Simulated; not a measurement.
# TePt: relaxation of cell and atoms with r2SCAN+D3(BJ)-ATM

The system is TePt.

```
Pt Te
1.0
     3.95488    0.00000    0.00000
    -1.97744    3.42502    0.00000
     0.00000    0.00000    3.85976
Pt Te
1 1
Cartesian
  0.0000 0.0000 0.0000
  1.9774 1.1417 1.9299
```

Measurements of this composition are mostly on another form, of space group No. 166.

```yaml
Program: an electronic-structure code
Task: relaxation of cell and atoms
Functional: r2SCAN
Dispersion: D3(BJ)-ATM
Potentials_or_basis: built-in PAW
Cutoff: "500 eV (not typed: the program's choice for these potentials)"
k_mesh: 8 × 8 × 7
Occupations: fermi-dirac, width 0.05 eV
Spin: no spin polarisation
```

* Relaxed volume: 21.93 Å³/atom
* Relaxed cell: a = 3.816 Å, b = 3.816 Å, c = 3.478 Å, α = 90.00°, β = 90.00°, γ = 120.00°
* Space group after relaxing (to 0.05 Å): P-6m2 (No. 187)
* Energy gained by relaxing: 246.6 meV/atom
* Ionic steps: 7
* Pressure after relaxing: 0.0 GPa
* Band gap on the k mesh: none (metal or under the smearing width)

The path:
| step | energy change (eV) | largest force (eV/Å) | volume (Å³) |
| --- | --- | --- | --- |
| 1 | 0.0000 | 0.0000 | 52.28 |
| 2 | -0.4199 | 0.0000 | 46.42 |
| 3 | -0.4689 | 0.0000 | 42.14 |
| 4 | -0.4935 | 0.0000 | 43.98 |
| 5 | -0.4943 | 0.0000 | 43.87 |
| 6 | -0.4943 | 0.0000 | 43.87 |
| 7 | -0.4932 | 0.0000 | 43.87 |

Final structure:
```
CELL_PARAMETERS angstrom
3.81609 0.00000 0.00000
-1.90805 3.30483 0.00000
0.00000 0.00000 3.47833
ATOMIC_POSITIONS crystal
Pt 0.00000 0.00000 0.00000
Te 0.66667 0.33333 0.50000
```

Levels at points of the mesh, in eV from the Fermi level:
```
            k point  band 14  band 15  band 16  band 17  band 18  band 19  band 20  band 21
 (0.00, 0.00, 0.00)    -2.92    -2.92    -1.27     1.02     1.02     1.69     6.36     6.54
(0.00, -0.50, 0.00)    -3.49    -3.03    -2.35    -1.84     2.21     3.19     6.49     8.72
```

Wall time 48 s on 2 threads of Arm Neoverse V1, on a shared host, peak memory 0.5 GiB.

Caveat: the volume moved by over 15 %; the plane-wave basis is chosen anew once the cell has moved, so the energies of steps on either side of that aren't comparable; pairwise dispersion overbinds metals, which lowers pressure and volume; the PAW data sets come from PBE, with cores solved anew for the run's functional, which leaves a small shift of forces and pressure. Spin-orbit coupling is left out, which matters for the levels of Pt, Te.
